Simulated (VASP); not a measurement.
# MoS2 in VASP: single point with HSE06

Aim: the single point of MoS2 with HSE06.

Program: VASP 6.6.1. These are calculated values, not measurements. Logs are shortened: lines on timing, memory, paths and dates and some standing lists are left out, and cuts for length are marked.

## (1) The structure

The cell holds a slab with vacuum, 3 atoms: a = 3.149 Å, b = 3.149 Å, c = 24.520 Å, α = 90.00°, β = 90.00°, γ = 120.00°.

The cell was built by a generator and needn't be a form met in nature.

## (2) Single point, HSE06

The input, POSCAR:

```
MoS2
1.0
    3.1489957537      0.0000000000      0.0000000000
   -1.5744978769      2.7271103191      0.0000000000
    0.0000000000      0.0000000000     24.5200000000
S Mo
2 1
Direct
    0.6666666667      0.3333333333      0.3156778734
    0.6666666667      0.3333333333      0.4420952737
    0.3333333333      0.6666666667      0.3790199389
```

The input, INCAR.step1:

```
PREC = Accurate
ENCUT = 520
EDIFF = 1E-5
ISMEAR = 0
SIGMA = 0.04
LREAL = F
LASPH = T
NELM = 100
ALGO = Normal
ISIF = 2
LWAVE = T
LDIPOL = T
IDIPOL = 3
DIPOL = 0.5 0.5 0.379
GGA = PE
NBANDS = 20
```

The input, INCAR.step2:

```
PREC = Accurate
ENCUT = 520
EDIFF = 1E-7
ISMEAR = 0
SIGMA = 0.04
LREAL = F
LASPH = T
NELM = 100
ALGO = Normal
ISIF = 2
LWAVE = F
LCHARG = T
LDIPOL = T
IDIPOL = 3
DIPOL = 0.5 0.5 0.379
GGA = PE
LHFCALC = T
HFSCREEN = 0.2079
PRECFOCK = Normal
LELF = T
LVHAR = T
LVACPOTAV = T
ISTART = 1
NBANDS = 20
```

The input, KPOINTS:

```
regular mesh
0
Gamma
  6 6 1
```

Potentials or basis: VASP PAW PBE potentials, release 64 (S, Mo_sv).

The run is started by

```console
$ cat potpaw_PBE.64/S/POTCAR potpaw_PBE.64/Mo_sv/POTCAR > POTCAR
$ cp INCAR.step1 INCAR
$ mpirun -np 1 vasp_std > vasp.out
$ cp INCAR.step2 INCAR
$ mpirun -np 1 vasp_std > vasp.out
```

OUTCAR:

```text
PREC = Accurate
   ENCUT = 520
   EDIFF = 1E-7
   ISMEAR = 0
   LREAL = F
   LASPH = T
   NELM = 100
   ISIF = 2
   GGA = PE
   LHFCALC = T
   HFSCREEN = 0.2079
   PRECFOCK = Normal
   ISTART = 1

 ion  position               nearest neighbor table
   1  0.667  0.333  0.316-   3 2.39   3 2.39   3 2.39
   2  0.667  0.333  0.442-   3 2.39   3 2.39   3 2.39
   3  0.333  0.667  0.379-   2 2.39   2 2.39   2 2.39   1 2.39   1 2.39   1 2.39

  LATTYP: Found a hexagonal cell.
 ALAT       =     3.1489957537
 C/A-ratio  =     7.7866094202

  Lattice vectors:

 A1 = (   3.1489957537,   0.0000000000,   0.0000000000)
 A2 = (  -1.5744978769,   2.7271103191,   0.0000000000)
 A3 = (   0.0000000000,   0.0000000000,  24.5200000000)

Analysis of symmetry for initial positions (statically):
=====================================================================
 Subroutine PRICEL returns:
 Original cell was already a primitive cell.

 Routine SETGRP: Setting up the symmetry group for a
 hexagonal supercell.

 Subroutine GETGRP returns: Found  6 space group operations
 (whereof  6 operations were pure point group operations)
 out of a pool of 24 trial point group operations.

The static configuration has the point symmetry C_3v.

Analysis of symmetry for dynamics (positions and initial velocities):
=====================================================================
 Subroutine PRICEL returns:
 Original cell was already a primitive cell.

 Routine SETGRP: Setting up the symmetry group for a
 hexagonal supercell.

 Subroutine GETGRP returns: Found  6 space group operations
 (whereof  6 operations were pure point group operations)
 out of a pool of 24 trial point group operations.

The dynamic configuration has the point symmetry C_3v.

 Subroutine INISYM returns: Found  6 space group operations
 (whereof  6 operations are pure point group operations),
 and found     1 'primitive' translations

----------------------------------------------------------------------------------------

                                     Primitive cell

  volume of cell :     210.5694

  direct lattice vectors                    reciprocal lattice vectors
     3.148995754  0.000000000  0.000000000     0.317561559  0.183344251  0.000000000
    -1.574497877  2.727110319  0.000000000     0.000000000  0.366688503  0.000000000
     0.000000000  0.000000000 24.520000000     0.000000000  0.000000000  0.040783034

  length of vectors
     3.148995754  3.148995754 24.520000000     0.366688503  0.366688503  0.040783034

  position of ions in fractional coordinates (direct lattice)
     0.666666667  0.333333333  0.315677873
     0.666666667  0.333333333  0.442095274
     0.333333333  0.666666667  0.379019939

  ion indices of the primitive-cell ions
   primitive index   ion index
                 1           1
                 2           2
                 3           3

----------------------------------------------------------------------------------------

 KPOINTS: regular mesh

Automatic generation of k-mesh.
 Grid dimensions read from file:
 generate k-points for:    6    6    1

 Generating k-lattice:

  Cartesian coordinates                     Fractional coordinates (reciprocal lattice)
     0.052926926  0.030557375  0.000000000     0.166666667  0.000000000  0.000000000
     0.000000000  0.061114750  0.000000000     0.000000000  0.166666667  0.000000000
     0.000000000  0.000000000  0.040783034     0.000000000  0.000000000  1.000000000

  Length of vectors
     0.061114750  0.061114750  0.040783034

  Shift w.r.t. Gamma in fractional coordinates (k-lattice)
     0.000000000  0.000000000  0.000000000

 Subroutine IBZKPT returns following result:
 ===========================================

 Found      7 irreducible k-points:

 Following reciprocal coordinates:
            Coordinates               Weight
  0.000000  0.000000  0.000000      1.000000
  0.166667  0.000000  0.000000      6.000000
  0.333333  0.000000  0.000000      6.000000
  0.500000  0.000000  0.000000      3.000000
  0.166667  0.166667  0.000000      6.000000
  0.333333  0.166667  0.000000     12.000000
  0.333333  0.333333  0.000000      2.000000
   k-points           NKPTS =      7   k-points in BZ     NKDIM =     36   number of bands    NBANDS=     20
   number of dos      NEDOS =    301   number of ions     NIONS =      3
   total plane-waves  NPLWV = 110592
   dimension x,y,z NGX =    24 NGY =   24 NGZ =  192
   dimension x,y,z NGXF=    48 NGYF=   48 NGZF=  384
   ions per type =               2   1
   NGX,Y,Z   is equivalent  to a cutoff of  12.67, 12.67, 13.02 a.u.
   NGXF,Y,Z  is equivalent  to a cutoff of  25.34, 25.34, 26.04 a.u.
 SYSTEM =  unknown system
   PREC   = accura    normal or accurate (medium, high low for compatibility)
   ISTART =      1    job   : 0-new  1-cont  2-samecut
   ICHARG =      0    charge: 1-file 2-atom 10-const
   ISPIN  =      1    spin polarized calculation?
   LNONCOLLINEAR =      F non collinear calculations
   LSORBIT =      F    spin-orbit coupling
   LASPH  =      T    aspherical Exc in radial PAW
   ENCUT  =  520.0 eV  38.22 Ry    6.18 a.u.   5.86  5.86 45.59*2*pi/ulx,y,z
   NELM   =    100;   NELMIN=  2; NELMDL=  0     # of ELM steps
   EDIFF  = 0.1E-06   stopping-criterion for ELM
   LREAL  =      F    real-space projection
   EDIFFG = 0.1E-05   stopping-criterion for IOM
   NSW    =      0    number of steps for IOM
   IBRION =     -1    ionic relax: 0-MD 1-quasi-New 2-CG
   NFREE  =      0    steps in history (QN), initial steepest desc. (CG)
   ISIF   =      2    stress and relaxation
   ISYM   =      3    0-nonsym 1-usesym 2-fastsym
   POTIM  = 0.5000    time-step for ionic-motion
   TEBEG  =    0.0;   TEEND  =   0.0 temperature during run
   PSTRESS=    0.0 pullay stress
   NELECT =      26.0000    total number of electrons
   NUPDOWN=      -1.0000    fix difference up-down
   EMIN   =  10.00;   EMAX   =-10.00  energy-range for DOS
   EFERMI =   0.00;   METHOD = LEGACY
   ISMEAR =     0;   SIGMA  =   0.04  broadening in eV -4-tet -1-fermi 0-gaus
   EFERMI_NEDOS =   21; number of points for ismear=-14 and -15
   IALGO  =     38    algorithm
   IMIX   =      1    mixing-type and parameters
     AMIX     =   0.40;   BMIX     =  1.00
     AMIX_MAG =   1.60;   BMIX_MAG =  1.00
  volume/ion in A,a.u.               =      70.19       473.66
  Fermi-wavevector in a.u.,A,eV,Ry     =   0.815206  1.540517  9.041906  0.664561
  Thomas-Fermi vector in A             =   1.925252
   LORBIT       =      0    0 simple, 1 ext, 2 COOP (PROOUT), +10 PAW based schemes
   GGA     = PE    functional components
   LHFCALC =     T    Hartree Fock is set to
   PRECFOCK=normal    Normal, Fast or Accurate (Low or Medium for compatibility)
   ENCUT4O =  -1.0   cutoff for four orbital integrals eV
   NKREDX  =     1    reduce k-point grid by
   NKREDY  =     1    reduce k-point grid by
   NKREDZ  =     1    reduce k-point grid by
   AEXX    =    0.2500 exact exchange contribution
   HFSCREEN=    0.2079 screening length (either q_TF or 0.3 A-1)
   HFSCREENC=   0.2079 screening length for correlation (either q_TF or 0.3 A-1)
   ENCUTFOCK=  -1.0 apply spherical cutoff to Coloumb kernel
   IVDW    =     0    specifies the selected vdW correction
   LEPSILON=     F    determine dielectric tensor
   LRPA    =     F    only Hartree local field effects (RPA)
 non-spin polarized calculation
 Gauss-broadening in eV      SIGMA  =   0.04
  energy-cutoff  :      520.00
  volume of cell :      210.57
 maximum number of plane-waves:      5688
 NGX is ok and might be reduce to    24
  NGX = 18; NGY = 18; NGZ =140

 number of electron      26.0000000 magnetization

 dipolmoment           0.000000      0.000000      0.000247 electrons x Angstroem

 Free energy of the ion-electron system (eV)
  ---------------------------------------------------
  ext. energy  EPLUGINS =         0.00000000
  ---------------------------------------------------
  free energy    TOTEN  =       -26.18104187 eV

  energy without entropy =      -26.18104187  energy(sigma->0) =      -26.18104187

 E-fermi :  -2.7905     XC(G=0):  -2.5954

 val. band max:       -3.0914903029   @ k =   0.3333   0.3333   0.0000
 cond. band min:      -0.8490348050   @ k =   0.3333   0.3333   0.0000
 fundamental gap:      2.2424554979
 Fermi energy:        -2.7905153994

 k-point     1 :       0.0000    0.0000    0.0000
  band No.  band energies     occupation
      1     -67.9273      2.00000
      2     -40.6825      2.00000
      3     -40.3967      2.00000
      4     -40.3967      2.00000
      5     -18.9460      2.00000
      6     -17.4287      2.00000
[... 12 lines left out ...]
     19       3.0367      0.00000
     20       3.5049      0.00000

 k-point     2 :       0.1667    0.0000    0.0000
  band No.  band energies     occupation
      1     -67.9144      2.00000
      2     -40.6571      2.00000
      3     -40.5259      2.00000
      4     -40.4260      2.00000
      5     -18.4871      2.00000
      6     -17.2493      2.00000
[... 12 lines left out ...]
     19       3.5936      0.00000
     20       4.0821      0.00000

 k-point     3 :       0.3333    0.0000    0.0000
  band No.  band energies     occupation
      1     -67.8885      2.00000
      2     -40.7772      2.00000
      3     -40.6058      2.00000
      4     -40.4842      2.00000
      5     -17.4202      2.00000
      6     -16.8397      2.00000
[... 12 lines left out ...]
     19       5.0322      0.00000
     20       5.6687      0.00000

 k-point     4 :       0.5000    0.0000    0.0000
  band No.  band energies     occupation
      1     -67.8754      2.00000
      2     -40.8996      2.00000
      3     -40.5798      2.00000
      4     -40.5131      2.00000
      5     -16.7592      2.00000
      6     -16.5996      2.00000
[... 12 lines left out ...]
     19       5.7742      0.00000
     20       6.2292      0.00000

 k-point     5 :       0.1667    0.1667    0.0000
  band No.  band energies     occupation
      1     -67.8950      2.00000
      2     -40.6912      2.00000
      3     -40.6188      2.00000
      4     -40.4943      2.00000
      5     -17.7144      2.00000
      6     -16.9457      2.00000
[... 12 lines left out ...]
     19       4.6485      0.00000
     20       5.1741      0.00000

 k-point     6 :       0.3333    0.1667    0.0000
  band No.  band energies     occupation
      1     -67.8755      2.00000
      2     -40.8361      2.00000
      3     -40.5801      2.00000
      4     -40.5790      2.00000
      5     -16.7822      2.00000
      6     -16.5780      2.00000
[... 12 lines left out ...]
     19       6.3626      0.00000
     20       6.4268      0.00000

 k-point     7 :       0.3333    0.3333    0.0000
  band No.  band energies     occupation
      1     -67.8690      2.00000
      2     -40.7665      2.00000
      3     -40.7262      2.00000
      4     -40.5673      2.00000
      5     -16.4423      2.00000
      6     -16.4111      2.00000
[... 12 lines left out ...]
     19       5.5372      0.00000
     20       7.4698      0.00000

------------------------ aborting loop because EDIFF is reached ----------------------------------------

  FORCE on cell =-STRESS in cart. coord.  units (eV):
  Direction    XX          YY          ZZ          XY          YZ          ZX
  --------------------------------------------------------------------------------------
  -------------------------------------------------------------------------------------
  Total       -0.0671350     -0.0671350     -0.2373310      0.0000000     -0.0000000      0.0000000
  in kB       -0.5108159     -0.5108159     -1.8058008      0.0000000     -0.0000000      0.0000000
  external PRESSURE =      -0.9424775 kB  Pullay stress =       0.0000000 kB

 VOLUME and BASIS-vectors are now :
 -----------------------------------------------------------------------------
  energy-cutoff  :      520.00
  volume of cell :      210.57
      direct lattice vectors                 reciprocal lattice vectors
     3.148995754  0.000000000  0.000000000     0.317561559  0.183344251  0.000000000
    -1.574497877  2.727110319  0.000000000     0.000000000  0.366688503  0.000000000
     0.000000000  0.000000000 24.520000000     0.000000000  0.000000000  0.040783034

 POSITION                                       TOTAL-FORCE (eV/Angst)
 -----------------------------------------------------------------------------------
      1.57450      0.90904      7.74042         0.000000     -0.000000      0.122040
      1.57450      0.90904     10.84018        -0.000000     -0.000000     -0.010615
     -0.00000      1.81807      9.29357        -0.000000      0.000000     -0.111425
 -----------------------------------------------------------------------------------
    total drift:                                0.000000     -0.000000     -0.000090

  FREE ENERGIE OF THE ION-ELECTRON SYSTEM (eV)
  ---------------------------------------------------
  free  energy   TOTEN  =       -26.1810418749 eV

  energy  without entropy=      -26.1810418749  energy(sigma->0) =      -26.18104187

 vacuum level on the upper side and lower side of the slab         3.246         3.241
```

Wall time 50 min (1 thread of AMD EPYC 7R13 (Zen 3), shared host); peak memory 0.41 GiB.

Results:

* Free energy: -26.1810 eV
* Largest force: 0.122 eV/Å
* Band gap on the k mesh: 2.24 eV, direct
* Ionisation potential of the upper face: 6.34 eV

Forces in eV/Å, atoms in the order of the input:
```
S    0.000  0.000  0.122
S    0.000  0.000 -0.011
Mo   0.000  0.000 -0.111
```

Caveat: the PAW data sets were made with another functional, which shifts forces and pressure a little.
